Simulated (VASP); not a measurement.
Here is a VASP 6.6.1 calculation.

INCAR

```
PREC = Accurate ; ENCUT = 400
EDIFF = 1E-6 ; ISMEAR = 0
SIGMA = 0.01 ; LREAL = F
LASPH = T ; NELM = 100
ALGO = Normal ; ISIF = 2
LWAVE = F ; LCHARG = F
GGA = MK ; LUSE_VDW = T
AGGAC = 0.0 ; PARAM1 = 0.1234
PARAM2 = 1.0 ; NBANDS = 27
ISYM = 0
```

Contents of KPOINTS:

```
Automatic mesh
0
Gamma
  1 1 1
```

File POSCAR:

```
HC                                      
1.0
   15.1466940185      0.0000000000      0.0000000000
    0.0000000000     15.6466940185      0.0000000000
    0.0000000000      0.0000000000     16.1466940185
  C               H             
     6     6
Selective dynamics
Direct
     0.5018848714000015    0.4736544040000013    0.5808117775999975   F   F   F
     0.4658197649500168    0.4228481361864411    0.5182504631524876   T   T   T
     0.4639486992684372    0.4526338339663813    0.4366904236038758   T   T   T
     0.4981444609727536    0.5332304708598765    0.4177611761409650   T   T   T
     0.5341627608898138    0.5840597361711949    0.4803688528373751   T   T   T
     0.5360231474458309    0.5542513494561472    0.5619212810894376   T   T   T
     0.5033570474463344    0.4503615733557830    0.6445368563475976   T   T   T
     0.4391396001546097    0.3599006675379799    0.5332827760485980   T   T   T
     0.4357789163798990    0.4129652503801257    0.3877633495857581   T   T   T
     0.4967165554466729    0.5564974772449541    0.3540351687533064   T   T   T
     0.5608342813136636    0.6470337065578786    0.4655504070819678   T   T   T
     0.5641067185272426    0.5938047216224530    0.6110138015694228   T   T   T
```

Potentials or basis: VASP PAW PBE potentials, release 64 (C, H).

The run is started by

```console
$ cat potpaw_PBE.64/C/POTCAR potpaw_PBE.64/H/POTCAR > POTCAR
$ mpirun -np 4 vasp_gam > vasp.out
```

(1) Estimate the largest force.

(2) Estimate the gap between the frontier levels.

## Answers

(1) 0.067 eV/Å.

(2) 5.09 eV.

Caveat: the PAW data sets were made with another functional, which shifts forces and pressure a little.

The optB86b-vdW single point behind this (12 atoms in its input) took 13 min (wall time) on 4 MPI ranks of Intel Xeon Platinum 8559C (Emerald Rapids). The host was shared with other jobs, which can slow a run.
